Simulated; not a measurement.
The system is NiS2.

```
CELL_PARAMETERS angstrom
1.71170 0.98825 5.17512
-1.71170 0.98825 5.17512
0.00000 -1.97650 5.17512
ATOMIC_POSITIONS crystal
Ni 0.00000 0.00000 0.00000
S 0.25200 0.25200 0.25200
S 0.74800 0.74800 0.74800
```

The cell was built by a generator and needn't be a form met in nature.

Alike in all runs: program unnamed; functional PBEsol; potentials or basis built-in PAW; cutoff 420 eV (not typed: the program's choice for these potentials); k mesh 6 × 6 × 6; occupations gaussian, width 0.05 eV; hubbard terms Ni d U = 6 eV.

Starts and where they ended:

| start | free energy over the lowest (meV/atom) | net moment (μB) | site or absolute moments (μB) | gap |
| --- | --- | --- | --- | --- |
| collinear spin, program default start | 0.0 | 0.30 | Ni +0.82; S -0.18 | none (metal or under the smearing width) |
| collinear spin, ferromagnetic start of up to 2 μB; fixed moment 2 | 213.9 | 2.00 | Ni +1.16; S +0.27 | - |
| collinear spin, random start of up to 0.12 μB | 0.0 | 0.30 | Ni +0.82; S -0.18 | none (metal or under the smearing width) |

Runs with fixed or held moments lie higher by the price of the constraint. A still lower state may exist.

Caveats: the magnetic or orbital state may not be the lowest; the total moment is fixed, so each spin has its own Fermi level (some runs); a cell with one magnetic atom can't hold antiferromagnetic order, which such compounds often take (some runs).

Time and hardware: 3 timed runs behind this (PBEsol+U single point; inputs of 3 atoms) took 10 to 54 s of wall time each, on 2 threads of Intel Xeon Platinum 8559C (Emerald Rapids). Launch command: `dft run input.yaml --threads 2 --pin off --max-ram 5632MiB --backend cpu --events-out ev --progress --plain --runs-dir out`. The hosts were shared, so the times are rough. The program was a development build.
